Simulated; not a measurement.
All numbers below come from DFT PBE, scalar-relativistic, plane waves, PAW. All cells share a 420 eV cutoff and Γ-centred k meshes spaced at most about 0.3 Å⁻¹ (about 0.25 or finer for metals, 2π included). No spin polarisation.

Each guess is relaxed in cell and atoms at zero pressure, on a coarse mesh first where it starts far from rest and then on a converged one. The steps can't lower the symmetry of the start, but it can rise. Energies are static (0 K, no zero-point motion).

Two unrelaxed guesses for TeF:

Guess 1.

```cif
data_structure
_symmetry_space_group_name_H-M 'P4/mmm'
_symmetry_Int_Tables_number 123
_cell_length_a 3.6155
_cell_length_b 3.6155
_cell_length_c 3.6852
_cell_angle_alpha 90.000
_cell_angle_beta 90.000
_cell_angle_gamma 90.000
_cell_volume 48.17
loop_
_atom_site_label
_atom_site_type_symbol
_atom_site_symmetry_multiplicity
_atom_site_Wyckoff_symbol
_atom_site_fract_x
_atom_site_fract_y
_atom_site_fract_z
_atom_site_occupancy
Te1 Te 1 a 0.00000 0.00000 0.00000 1
F1 F 1 d 0.50000 0.50000 0.50000 1
```

Guess 2.

```cif
data_structure
_symmetry_space_group_name_H-M 'Fd-3m:1'
_symmetry_Int_Tables_number 227
_cell_length_a 7.3507
_cell_length_b 7.3507
_cell_length_c 7.3507
_cell_angle_alpha 90.000
_cell_angle_beta 90.000
_cell_angle_gamma 90.000
_cell_volume 397.18
loop_
_atom_site_label
_atom_site_type_symbol
_atom_site_symmetry_multiplicity
_atom_site_Wyckoff_symbol
_atom_site_fract_x
_atom_site_fract_y
_atom_site_fract_z
_atom_site_occupancy
Te1 Te 8 a 0.25000 0.25000 0.25000 1
F1 F 8 b 0.25000 0.75000 0.25000 1
```

Question: Do they relax into the same structure? If not, which is lower?

Answer: No. Guess 2 ends lower, by 207 meV/atom. Guess 1: P4/mmm at 24.1 Å³/atom → Pm-3m (caesium chloride type) at 17.4 Å³/atom; Guess 2: Fd-3m at 24.8 Å³/atom → Fd-3m at 18.7 Å³/atom. Counting F atoms around Te (those within 1.25 times the shortest such distance or 1.15 times the sum of covalent radii; a plus sign parts nearer from farther groups; the shortest distance is added where it is long for a bond), the end of guess 1 has Te 8 from 2.8 Å and the end of guess 2 has Te 4+6 from 2.9 Å. The end of guess 2 holds Te–Te bonds in all directions (shortest 2.89 Å); in the end of guess 1 the shortest Te–Te distance is 3.26 Å, near bonding range too. End of guess 1. Conventional cell: a = 3.265 Å. Te is surrounded by 8 F at 2.83 Å and 6 Te at 3.26 Å; around F lie 8 Te at 2.83 Å and 6 F at 3.26 Å (long contacts). End of guess 2. Conventional cell: a = 6.684 Å. Te is surrounded by 4 F at 2.89 Å, 4 Te at 2.89 Å and 6 F at 3.34 Å; F has 4 F at 2.89 Å, 4 Te at 2.89 Å and 6 Te at 3.34 Å (long contacts).

Ends held by symmetry can be saddle points. Neither end is the lowest form computed: that has space group P4/mmm (No. 123) and lies 168 meV/atom below the better end. These runs have no spin–orbit coupling, which can matter for Te. In Pm-3m an odd number of electrons in the primitive cell allows no gap without spin; a larger cell or a magnetic state could open one. Some types were kept out of the candidates beforehand, so the set may lack a known form.
